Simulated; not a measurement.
A relaxed cell of HfZr2Se6 is given with its symmetry left out. The cell was found from a structure generator's guess, not taken from experiment.

Method: DFT PBE, scalar-relativistic, plane waves, PAW. Cutoff 420 eV, Γ-centred mesh, Gaussian smearing, no spin polarisation.

```
Zr Hf Se
1.0
     6.56357    0.00000    0.00000
    -3.28178    5.68421    0.00000
     0.00000    0.00000    6.94119
Zr Hf Se
2 1 6
Direct
  0.33333 0.66667 0.00000
  0.66667 0.33333 0.00000
  0.00000 0.00000 0.00000
  0.33114 0.00000 0.22779
  0.00000 0.33114 0.22779
  0.66886 0.66886 0.22779
  0.66886 0.00000 0.77221
  0.33114 0.33114 0.77221
  0.00000 0.66886 0.77221
```

Energies over the elements count from the elements' standard structures at the same level, with no fitted energy shifts.

Question: Find its symmetry and describe it.

Answer: P-31m (No. 162), with Zr and Hf ordered on cadmium iodide sites. Conventional cell: a = 6.564 Å, c = 6.941 Å. Around Zr lie 6 Se at 2.71 Å, 3 Zr at 3.79 Å and 3 Hf at 3.79 Å; Hf has 6 Se at 2.69 Å and 6 Zr at 3.79 Å; around Se lie 1 Hf at 2.69 Å and 2 Zr at 2.71 Å.

Question: How far does it lie from the elements in energy?

Answer: −1.354 eV/atom. Whether it is stable depends on the other phases of the system, which aren't compared here.

Question: Is it a metal?

Answer: No, the gap on the 6×6×6 mesh is 0.45 eV.

The last run used a 6×6×6 mesh for its 9-atom cell and Gaussian smearing of 0.02 eV. No dispersion correction is applied, so the spacing and binding between layers, chains or molecules are poorly described. These runs have no spin–orbit coupling, which can matter for Hf. Kohn–Sham gaps at this level usually fall short of measured ones. The reference form of Se is held partly by dispersion forces, which this level lacks. A structure relaxed within its symmetry needn't be a true minimum.

Wall time of the runs with 9 atoms in the input, where recorded: PBE single point, 15 s; PBE cell relaxation (2 runs), 3 to 7.9 min each. They ran on one thread of Intel Xeon at 2.7 GHz. Launch command: `dft run input.yaml --threads 1 --pin off --max-ram 2560MiB --backend cpu --events-out ev --progress --plain --runs-dir out`. The times give a sense of scale, and aren't a controlled comparison. The hosts were shared, so the times are rough. The program was a development build.
